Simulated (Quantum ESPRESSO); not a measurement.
Set up this calculation in Quantum ESPRESSO 7.5, as the native input.

```yaml
Task: single point
Functional: PBEsol
Potentials_or_basis: GBRV 1.5 PBEsol
Cutoff: 612 eV
Density_cutoff: 4898 eV
k_mesh: 3 × 3 × 3
Occupations: gaussian, width 0.05 eV
Spin: collinear spin, ferromagnetic start
Starting_moments: "[3.0, 0.0] μB"
Hubbard_terms: V d U = 7 eV
Hubbard_projectors: ortho-atomic
Double: 4
Magnetic_state_asked_for: free
Moments_locked: none
Start_of_the_occupations: atomic
Formal_shell_electrons: 1 d3
Mixing_beta: 0.3
SCF_threshold: 8e-08 Ry
Most_SCF_iterations: 120
Mixing_ndim: 12
```

The system is VS.

```
CELL_PARAMETERS angstrom
3.16372 0.00000 0.00000
0.00000 3.16372 0.00000
0.00000 0.00000 3.16372
ATOMIC_POSITIONS crystal
V 0.00000 0.00000 0.00000
S 0.50000 0.50000 0.50000
```

The cell comes from a database or a generator and needn't be the stable form of this composition.

One way to write it, as run:

pw.in

```
&CONTROL
  calculation = 'scf'
  prefix = 'pwscf'
  outdir = './tmp'
  pseudo_dir = './pseudo'
  tprnfor = .true.
  tstress = .true.
  disk_io = 'low'
/
&SYSTEM
  ibrav = 0
  nat = 2
  ntyp = 2
  ecutwfc = 45
  ecutrho = 360
  nbnd = 19
  occupations = 'smearing'
  smearing = 'gaussian'
  degauss = 0.00367493
  nspin = 2
  starting_magnetization(1) = 0.2308
  starting_magnetization(2) = 0
/
&ELECTRONS
  conv_thr = 8d-08
  electron_maxstep = 120
  mixing_beta = 0.3
  mixing_ndim = 12
/
ATOMIC_SPECIES
V     50.9415 v_pbesol_v1.4.uspp.F.UPF
S     32.0600 s_pbesol_v1.4.uspp.F.UPF
CELL_PARAMETERS angstrom
   3.1637246900    0.0000000000    0.0000000000
   0.0000000000    3.1637246900    0.0000000000
   0.0000000000    0.0000000000    3.1637246900
ATOMIC_POSITIONS crystal
V      0.0000000000    0.0000000000    0.0000000000
S      0.5000000000    0.5000000000    0.5000000000
K_POINTS automatic
3 3 3 0 0 0
HUBBARD {ortho-atomic}
U V-3d 7.0
```

pp_density.in

```
&INPUTPP
  prefix = 'pwscf'
  outdir = './tmp'
  filplot = 'density.dat'
  plot_num = 0
/
&PLOT
  nfile = 1
  filepp(1) = 'density.dat'
  iflag = 3
  output_format = 6
  fileout = 'density.cube'
/
```

pp_potential.in

```
&INPUTPP
  prefix = 'pwscf'
  outdir = './tmp'
  filplot = 'potential.dat'
  plot_num = 11
/
&PLOT
  nfile = 1
  filepp(1) = 'potential.dat'
  iflag = 3
  output_format = 6
  fileout = 'potential.cube'
/
```

pp_spin.in

```
&INPUTPP
  prefix = 'pwscf'
  outdir = './tmp'
  filplot = 'spin.dat'
  plot_num = 6
/
&PLOT
  nfile = 1
  filepp(1) = 'spin.dat'
  iflag = 3
  output_format = 6
  fileout = 'spin.cube'
/
```

Potentials or basis: GBRV 1.5 PBEsol.

Command:

```bash
$ OMP_NUM_THREADS=1 pw.x -in pw.in > pw.out
$ OMP_NUM_THREADS=1 pp.x -in pp_density.in > pp_density.out
$ OMP_NUM_THREADS=1 pp.x -in pp_potential.in > pp_potential.out
$ OMP_NUM_THREADS=1 pp.x -in pp_spin.in > pp_spin.out
```

It gave:

The pressure is 0.8 GPa and the band gap on the k mesh is none (metal or under the smearing width). The net moment is 3.00 μB per cell, the absolute moment is 4.20 μB per cell and the site moments are V +3.04; S -0.59 μB. The valence electrons inside the program's atomic spheres are V 11.39; S 4.93.

Caveat: the k mesh is coarse (spacing up to 0.66 Å⁻¹), so the values aren't converged.

It took 19 s on 1 thread of Arm Neoverse V1, with other jobs on the host, peak memory 0.13 GiB.
